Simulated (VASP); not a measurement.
**VASP 6.6.1 run: InAs**

INCAR

```
LWAVE = .FALSE.
PREC = Accurate
ENCUT = 800
LASPH = .TRUE.
EDIFF = 1E-7
LREAL = .TRUE.
SIGMA = 0.02
NSW = 0
LCHARG = .FALSE.
NELM = 90
GGA = PE
ISIF = 2
IBRION = -1
ISMEAR = -1
NBANDS = 16
```

KPOINTS

```
KPOINTS created by Atomic Simulation Environment
0
Gamma
8 8 8
0 0 0
```

POSCAR

```
In As
 1.0000000000000000
     0.0291204295000000    3.0837109372999998    3.0837109372999998
     3.0837109372999998    0.0291204295000000    3.0837109372999998
     3.0837109372999998    3.0837109372999998    0.0291204295000000
 In  As
   1   1
Cartesian
  0.0046884602711670  0.0046884602711670  0.0046884602711670
  1.5444471157538329  1.5444471157538329  1.5444471157538329
```

The recommended PBE PAW datasets give the neutral cell 18 valence electrons.

Command

```
mpirun -np 1 vasp_std
```

Task: How does this run end, and what does it give?

Result: It converged. Results: gap between bands v and c on the k mesh 0.00 eV; least direct gap on the k mesh 0.00 eV; pressure 1.3 GPa. Band v is the last that the valence electrons fill when counted band by band, and c is the next.

OSZICAR

```
N       E                     dE             d eps       ncg     rms          rms(c)
DAV:   1     0.129882500443E+03    0.12988E+03   -0.10584E+04  2080   0.163E+03
DAV:   2     0.182747594052E+01   -0.12806E+03   -0.12239E+03  2240   0.360E+02
DAV:   3    -0.770821858772E+01   -0.95357E+01   -0.94809E+01  2720   0.867E+01
DAV:   4    -0.796113397480E+01   -0.25292E+00   -0.25283E+00  2440   0.152E+01
DAV:   5    -0.797342685214E+01   -0.12293E-01   -0.12293E-01  3192   0.289E+00    0.424E+00
DAV:   6    -0.773002806031E+01    0.24340E+00   -0.37295E-01  3208   0.984E+00    0.235E+00
DAV:   7    -0.770840449800E+01    0.21624E-01   -0.10824E-01  2824   0.278E+00    0.706E-01
DAV:   8    -0.770964058236E+01   -0.12361E-02   -0.12363E-02  2560   0.125E+00    0.176E-01
DAV:   9    -0.771026991800E+01   -0.62934E-03   -0.96837E-04  2552   0.275E-01    0.106E-01
DAV:  10    -0.771043306244E+01   -0.16314E-03   -0.18310E-04  2664   0.178E-01    0.584E-02
DAV:  11    -0.771048203500E+01   -0.48973E-04   -0.11558E-04  2384   0.111E-01    0.393E-02
DAV:  12    -0.771048279945E+01   -0.76445E-06   -0.60407E-06  2392   0.244E-02    0.765E-03
DAV:  13    -0.771048318023E+01   -0.38078E-06   -0.18164E-06  2608   0.739E-03    0.350E-03
DAV:  14    -0.771048325849E+01   -0.78257E-07   -0.11443E-07  2424   0.286E-03
   1 F= -.77104833E+01 E0= -.77104260E+01  d E =-.114487E-03
```

On sound settings PBE gives a gap of 0.00 eV on its mesh and a pressure of 1.3 GPa for the intended cell.

Time and hardware: the VASP run behind this (2 atoms in its input) took 66 s of wall time on one MPI rank of Intel Xeon 6975P-C. The host was shared, so the time is rough.
